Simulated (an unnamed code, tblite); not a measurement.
## A script for SrCa₂Te₃ (GFN1-xTB)

These are simulated results from tblite 0.8.0, not measurements. The cell was built from a prototype and was relaxed with r2SCAN in plane waves (unnamed code). It may be hypothetical. All runs are without spin polarisation.

The symmetry is I4/mmm (No. 139, tetragonal); a = 4.599 Å, c = 19.450 Å in the conventional setting, 34.29 Å³ an atom. Around Ca lie 6 Te at 3.17–3.25 Å; around Te lie 5 Ca at 3.17–3.25 Å and 1 Sr at 3.31 Å; around Te lie 2 Ca at 3.25 Å and 4 Sr at 3.25 Å; around Sr lie 6 Te at 3.25–3.31 Å.

tblite solves periodic systems at the zone centre alone, so the script builds a cluster of 2×2×1 conventional cells (48 atoms), which folds in a coarse mesh of k points.

Input script:

```python
import json
from ase import Atoms
from ase.build import make_supercell
from ase.units import Bohr, GPa, Hartree
from tblite.interface import Calculator

atoms = Atoms(['Ca', 'Te', 'Ca', 'Te', 'Sr', 'Te'],
              cell=[[-2.29964622, 2.29964622, 9.72479724], [2.29964622, -2.29964622, 9.72479724], [2.29964622, 2.29964622, -9.72479724]],
              scaled_positions=[[0.832827613, 0.832827613, 0.0], [0.669947403, 0.669947403, 0.0], [0.167172387, 0.167172387, 0.0], [0.0, 0.0, 0.0], [0.5, 0.5, 0.0], [0.330052597, 0.330052597, 0.0]],
              pbc=True)
cluster = make_supercell(atoms, [[0, 2, 2], [2, 0, 2], [1, 1, 0]])
calc = Calculator('GFN1-xTB', cluster.numbers, cluster.positions / Bohr, lattice=cluster.cell[:] / Bohr, periodic=cluster.pbc)
calc.set('temperature', 0.02 / Hartree)
calc.set('max-iter', 150)
res = calc.singlepoint()
levels = res.get('orbital-energies') * Hartree
nv = round(res.get('orbital-occupations').sum() / 2)
cells = len(cluster) // len(atoms)
out = {'energy_per_cell': res.get('energy') * Hartree / cells, 'homo': levels[nv - 1], 'lumo': levels[nv],
       'stress': (-res.get('virial') * Hartree / cluster.get_volume() / GPa).tolist(), 'charges': res.get('charges')[:len(atoms)].tolist(), 'electrons': 2 * nv / cells}
json.dump(out, open('results.json', 'w'))
for key, value in out.items():
    print(key, value)
```

Command: `python run.py`.

The log:

```
------------------------------------------------------------
  cycle        total energy    energy error   density error
------------------------------------------------------------
      1     -97.24041684055  -9.6994741E+01   8.3381016E-01
      2      5220.051826930   5.3172922E+03   3.1054217E+00
      3      3783.093931595  -1.4369579E+03   2.2806382E+00
      4     -79.69712458818  -3.8627911E+03   5.1310429E-01
      5      264.9330953967   3.4463022E+02   7.7105181E-01
      6     -56.40422219482  -3.2133732E+02   4.5972774E-01
      7     -70.40113793569  -1.3996916E+01   4.1036298E-01
      8     -84.70447648067  -1.4303339E+01   3.0535958E-01
      9     -85.44898102927  -7.4450455E-01   2.9313218E-01
     10     -96.37856468678  -1.0929584E+01   2.1308126E-01
     11     -101.0108446086  -4.6322799E+00   1.8790975E-01
     12     -109.0987189932  -8.0878744E+00   7.7009513E-02
     13     -110.4508115977  -1.3520926E+00   1.2821758E-02
     14     -110.4478352786   2.9763190E-03   7.8133515E-03
     15     -110.4515896720  -3.7543934E-03   4.1064710E-03
     16     -110.4517020163  -1.1234427E-04   2.7429208E-03
     17     -110.4498132814   1.8887349E-03   2.8005631E-03
     18     -110.4513336988  -1.5204174E-03   1.3986230E-03
     19     -110.4517328104  -3.9911152E-04   1.0325367E-03
     20     -110.4520074298  -2.7461940E-04   2.2445690E-04
     21     -110.4520309043  -2.3474582E-05   4.7381025E-05
     22     -110.4520313457  -4.4132744E-07   6.1043594E-06
------------------------------------------------------------

energy_per_cell -375.6941077652875
homo 47.99799373877558
lumo 51.360147829418345
stress [[-9.62106449223981, 0.00015298037234836144, 0.00017959030678290817], [0.00015298037234833274, -9.621064492239963, 0.0001795903067852536], [0.0001795903067829109, 0.00017959030678525438, -16.651700563660025]]
charges [0.7267056812684225, -0.6813759460814267, 0.7285568264931801, -0.8718447553714939, 0.7694564647807227, -0.6820835073056812]
electrons 24.0
```

The cycle table is in hartree for the whole cluster, and the lines after it are in eV (the energy for one cell). The printed stress is in GPa and positive in compression, and the pressure is its mean diagonal.

GFN1-xTB gives a gap of 3.36 eV. On the same cell, plane-wave PBE (unnamed code, 8×8×8 k points and the special points) gives a gap of 1.62 eV and r2SCAN a gap of 2.03 eV; on shared hosts these took about 24 and 48 core-seconds on the 6-atom cell. Spin-orbit coupling, left out in all these runs, can cut or reorder the gap by tenths of an eV, up to about 1 eV with Pb or Bi. xTB was fitted to molecules, so gaps, charges and pressures of solids can be far off, and the gap also depends on the size of the cluster.

The same script was run on cells scaled at fixed shape and fractional coordinates:

```csv
volume (Å³/atom),energy (meV/atom),"pressure (GPa, positive in compression)",gap (eV)
30.17,-299.1,-11.08,4.02
32.23,-152.3,-11.73,3.68
34.29,0.0,-11.96,3.36
36.34,154.2,-12.02,3.07
38.40,308.3,-11.96,2.77
```

The minimum lies beyond the smallest of these volumes.

xTB was fitted mostly to molecules, and a small cluster samples few k points, so gaps, pressures and kinks along a curve can be far from a solid's.

Spin-orbit coupling is left out, which matters wherever the heavy atoms make up the band edges.
